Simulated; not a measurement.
# Energy ranking of Cs3SiPt structures

Theory: DFT PBE, scalar-relativistic, plane waves, PAW. All cells share a 420 eV cutoff and Γ-centred k meshes spaced at most about 0.3 Å⁻¹ (about 0.25 or finer for metals, 2π included). No spin polarisation.

The zero of energy is the elements' standard structures at the same level; no fitted shifts are applied.

These are static total energies at zero pressure. Larger cells and other orderings weren't all tried, so the list isn't exhaustive. Spin–orbit coupling, which can matter for Pt, is left out.

Invented guesses were relaxed alike, and ends that match in structure were merged. ΔE counts from the first row. Coordination counts Cs or Pt atoms around Si (for each partner element, those within 1.25 times its shortest distance or 1.15 times the sum of covalent radii, where it is the nearest in units of that sum or under 1.3; a plus sign parts groups by distance over the sum of covalent radii; the shortest distance is added where it exceeds 1.18 times the sum of covalent radii). The ends were matched against large subsets of the Crystallography Open Database and the Materials Project, so a missing match doesn't prove that a structure is unreported.

```
#         reached from             type and space group  atoms  Å³/atom      coordination  ΔE (meV/atom)  gap on mesh (eV)  in databases
1          random cell                 P6/mmm (No. 191)      5     47.8           Si 2+12              0              0.00      no match
2  Co3SnC type (Pm-3m)  antiperovskite, Pm-3m (No. 221)      5     54.4  Si 12 from 4.6 Å            570              0.00      no match
3   NdBPt3 type (P4mm)                    P4mm (No. 99)      5     62.3            Si 4+2            657              0.00      no match
4          random cell  antiperovskite, Pm-3m (No. 221)      5     57.6              Si 6            742              0.00      no match
```

The lowest: Space group P6/mmm (No. 191), hexagonal, a = 7.756 Å, c = 4.589 Å. Cs has 4 Cs at 3.88 Å, 2 Pt at 3.88 Å, 4 Si at 4.51 Å and 2 Cs at 4.59 Å; Si is surrounded by 2 Pt at 2.29 Å and 12 Cs at 4.51 Å; around Pt lie 2 Si at 2.29 Å and 6 Cs at 3.88 Å. Its energy over the elements is +0.02 eV/atom. The formation energy is too near zero to say whether this cell lies below the elements. An observed structure of this formula, if there is one, may be missing.

```
Cs Si Pt
1.0
     7.75602    0.00000    0.00000
    -3.87801    6.71691    0.00000
     0.00000    0.00000    4.58930
Cs Si Pt
3 1 1
Direct
  0.50000 0.00000 0.50000
  0.00000 0.50000 0.50000
  0.50000 0.50000 0.50000
  0.00000 0.00000 0.00000
  0.00000 0.00000 0.50000
```

The second: Space group Pm-3m (No. 221), cubic, a = 6.479 Å. Cs is surrounded by 2 Pt at 3.24 Å, 4 Si at 4.58 Å and 8 Cs at 4.58 Å; around Si lie 12 Cs at 4.58 Å; Pt is surrounded by 6 Cs at 3.24 Å. Counting Cs or Pt atoms around Si, the first has Si 2+12 and the second has Si 12 from 4.6 Å. Cells relaxed within their symmetry can be saddle points. Some candidate types were left out of the draw beforehand, so a known form may be missing.
